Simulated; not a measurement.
## Li2RuBr3: competing structures

Method: DFT PBE, scalar-relativistic, plane waves, PAW. All cells share a 420 eV cutoff and Γ-centred k meshes spaced at most about 0.3 Å⁻¹ (about 0.25 or finer for metals, 2π included). Spin is collinear.

Formation energies are uncorrected and refer to the elements' standard structures at the same level. The references include crystalline Br.

These are static total energies at zero pressure. Larger cells and other orderings weren't all tried, so the list isn't exhaustive. Weakly bound directions are ill-defined at this level, which has no dispersion term (P-4m2 at 24.9 Å³/atom), and this can change margins and order among such cells. The reference form of Br is held partly by dispersion forces, which this level lacks. The magnetic state reached may not be the lowest.

Invented guesses were relaxed alike, and ends that match in structure, energy and magnetic state were merged. ΔE counts from the first row. Coordination counts Br atoms around Li and Ru (those within 1.25 times the shortest such distance or 1.15 times the sum of covalent radii).

```csv
#,reached from,type and space group,atoms,Å³/atom,coordination,ΔE (meV/atom),gap on mesh (eV),moments
1,Eu2H3Cl type (P-3m1),P-3m1 (No. 164),6,21.0,"Li 6, Ru 6",0,0.00,"parallel, 2.5 μB"
2,Hf2SiAs3 type (P-4m2),P-4m2 (No. 115),6,24.9,"Li 5, Ru 4",49,0.00,"parallel, 1.8 μB"
3,random cell,P-4m2 (No. 115),6,25.7,"Li 3, Ru 4",60,0.00,"parallel, 0.5 μB"
4,Li2Cu3Ge type (R-3m),R-3m (No. 166),6,27.2,"Li 3, Ru 6",118,0.00,"parallel, 1.4 μB"
```

The lowest: Space group P-3m1 (No. 164), trigonal, a = 3.815 Å, c = 9.977 Å. Li has 6 Br at 2.72–2.74 Å; around Ru lie 6 Br at 2.82 Å; Br on a site of symmetry 3m is surrounded by 3 Li at 2.74 Å and 3 Ru at 2.82 Å; Br on a site of symmetry -3m has 6 Li at 2.72 Å. Its energy over the elements is −0.59 eV/atom. Whether it is stable depends on the other phases of the system, which aren't compared here. An observed structure of this formula, if there is one, may be missing.

```
Li Ru Br
1.0
     3.81454    0.00000    0.00000
    -1.90727    3.30349    0.00000
     0.00000    0.00000    9.97731
Li Ru Br
2 1 3
Direct
  0.66667 0.33333 0.66022
  0.33333 0.66667 0.33977
  0.00000 0.00000 0.00000
  0.66667 0.33333 0.17663
  0.33333 0.66667 0.82337
  0.00000 0.00000 0.50000
```

The second: Space group P-4m2 (No. 115), tetragonal, a = 3.711 Å, c = 10.853 Å. Around Li lie 5 Br at 2.64–2.65 Å; Ru has 4 Br at 2.62 Å; Br on a site of symmetry 2mm has 5 Li at 2.64–2.65 Å; around Br on a site of symmetry -4m2 lie 4 Ru at 2.62 Å. Counting Br atoms around Li and Ru, the first has Li 6, Ru 6 and the second has Li 5, Ru 4. Cells relaxed within their symmetry can be saddle points.

```cif
data_structure
_symmetry_space_group_name_H-M 'P-4m2'
_symmetry_Int_Tables_number 115
_cell_length_a 3.7106
_cell_length_b 3.7106
_cell_length_c 10.8534
_cell_angle_alpha 90.000
_cell_angle_beta 90.000
_cell_angle_gamma 90.000
_cell_volume 149.44
loop_
_atom_site_label
_atom_site_type_symbol
_atom_site_symmetry_multiplicity
_atom_site_Wyckoff_symbol
_atom_site_fract_x
_atom_site_fract_y
_atom_site_fract_z
_atom_site_occupancy
Li1 Li 2 g 0.50000 0.00000 0.60431 1
Ru1 Ru 1 b 0.50000 0.50000 0.00000 1
Br1 Br 2 g 0.50000 0.00000 0.36130 1
Br2 Br 1 a 0.00000 0.00000 0.00000 1
```

Some types were kept out of the candidates beforehand, so the set may lack a known form.
